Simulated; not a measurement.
Method: DFT PBE, scalar-relativistic, plane waves, PAW. All cells share a 420 eV cutoff and Γ-centred k meshes spaced about 0.3 Å⁻¹ or finer (0.25 for metals, 2π included). No spin polarisation.

All energies are static (0 K, no zero-point motion).

Compare these two cells of Ga3O4, each relaxed at this level.

A.

```
CELL_PARAMETERS angstrom
0.00000 4.30615 4.30615
4.30615 0.00000 4.30615
4.30615 4.30615 0.00000
ATOMIC_POSITIONS crystal
Ga 0.75000 0.75000 0.75000
Ga 0.50000 0.50000 0.50000
Ga 0.12500 0.62500 0.12500
Ga 0.12500 0.12500 0.62500
Ga 0.12500 0.12500 0.12500
Ga 0.62500 0.12500 0.12500
O 0.88752 0.88752 0.88752
O 0.36248 0.36248 0.36248
O 0.36248 0.91255 0.36248
O 0.91255 0.36248 0.36248
O 0.88752 0.33745 0.88752
O 0.33745 0.88752 0.88752
O 0.88752 0.88752 0.33745
O 0.36248 0.36248 0.91255
```

B.

```
CELL_PARAMETERS angstrom
1.59953 0.92349 10.61384
-1.59953 0.92349 10.61384
0.00000 -1.84697 10.61384
ATOMIC_POSITIONS crystal
Ga 0.23956 0.23956 0.23956
Ga 0.76044 0.76044 0.76044
Ga 0.00000 0.00000 0.00000
O 0.89036 0.89036 0.89036
O 0.30183 0.30183 0.30183
O 0.10964 0.10964 0.10964
O 0.69817 0.69817 0.69817
```

Question: Which would you expect to be lower, and how large is the difference?

Answer: They are level within the accuracy (6 meV/atom apart, with B the lower in these runs). A has space group Fd-3m (No. 227), 11.4 Å³/atom and no gap on its mesh; B has space group R-3m (No. 166), 13.4 Å³/atom and no gap. Counting O atoms around Ga (those within 1.25 times the shortest such distance or 1.15 times the sum of covalent radii, 1.27 where that leaves under three; a slash parts the counts of unlike sites), A and B both have Ga 4/6. Both come from trial cells of a structure search.

For metals, differences of a few meV/atom aren't resolved. Weakly bound directions are ill-defined at this level, which has no dispersion term (R-3m), and this can change margins and order among such cells. In R-3m an odd number of electrons in the primitive cell allows no gap without spin; a larger cell or a magnetic state could open one. Trial moments fell under 0.15 μB along the way in Fd-3m and R-3m; another start might hold them. With atoms moved at random, A and B came back.

Wall-clock times, where recorded: PBE single point (4 runs, 7 to 14 atoms), 11 to 15 s each on one thread; PBE cell relaxation (2 runs, 7 to 14 atoms), 27 s to 4 min each on one thread; PBE phonon run, 27 min on 3 threads. They ran on Intel Xeon 6975P-C (Granite Rapids). Launch command of the longest: `dft run input.yaml --threads 3 --pin off --max-ram 7680MiB --backend cpu --events-out ev --progress --plain --runs-dir out`. Each time covers all that its run computed. The hosts were shared, so the times are rough. The program was a development build.
